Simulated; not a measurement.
Start of a relaxation of SnPb3S4:

Space group I4/mmm (No. 139). a = 5.995 Å, b = 5.995 Å, c = 11.990 Å, α = 90.00°, β = 90.00°, γ = 90.00°
```
atom  site  symmetry       x       y       z
  Sn    2a     4/mmm  0.0000  0.0000  0.0000
  Pb    2b     4/mmm  0.5000  0.5000  0.0000
  Pb    4d      -4m2  0.0000  0.5000  0.2500
   S    4e       4mm  0.5000  0.5000  0.2500
   S    4c      mmm. 0.0000  0.5000  0.0000
```

The calculation used an electronic-structure code, DFT PBE, scalar-relativistic, plane waves, PAW. Cutoff 420 eV, Gaussian smearing, Γ-centred meshes. Cell and atoms relax on a converged mesh. In metals the finer mesh still leaves noise of several meV/atom or more. The steps can't lower the symmetry of their start. No spin polarisation.

A guess keeps its type if space group and coordination stay and the shape of the cell changes little (axis ratios within about 15 %, angles within 6°); the volume may change.

Q: Does it keep its structure type, or change into something else?

A: It keeps its type. The symmetry stays I4/mmm (No. 139). The volume per atom shrinks by 1.1 %, from 26.9 to 26.6 Å³. The shortest distance goes from 3.00 Å (Pb–S and Sn–S) to 2.94 Å (Sn–S). The ratio c/a of the conventional cell changes by a factor of 1.00. Counting neighbours within 15 % of an atom's shortest distance, the start has Pb 6, S 6, Sn 6 and the end Pb 6, S 6, Sn 6.

The zero of energy is the elements' standard structures at the same level; no fitted shifts are applied. The references include grey tin.

Q: At what energy does it end?

A: −0.51 eV/atom. It lies below the elements, which doesn't yet make it stable against other compounds or structures.

The last run used a 10×10×10 mesh for its 8-atom cell and Gaussian smearing of 0.10 eV. These runs have no spin–orbit coupling, which can matter for Pb. The reference form of S is held partly by dispersion forces, which this level lacks. A later test with randomly moved atoms ended 5 meV/atom lower, in Cm at a loose tolerance, which is no clear verdict on its stability.

Wall time of the runs with 8 atoms in the input, where recorded: PBE single point, 2.5 s; PBE cell relaxation (2 runs), 34 to 45 s each. They ran on one thread of AMD EPYC 9R45 (Zen 5). Launch command: `dft run input.yaml --threads 1 --pin off --max-ram 2560MiB --backend cpu --events-out ev --progress --plain --runs-dir out`. The times give a sense of scale, and aren't a controlled comparison. The hosts were shared, and the program was a development build.
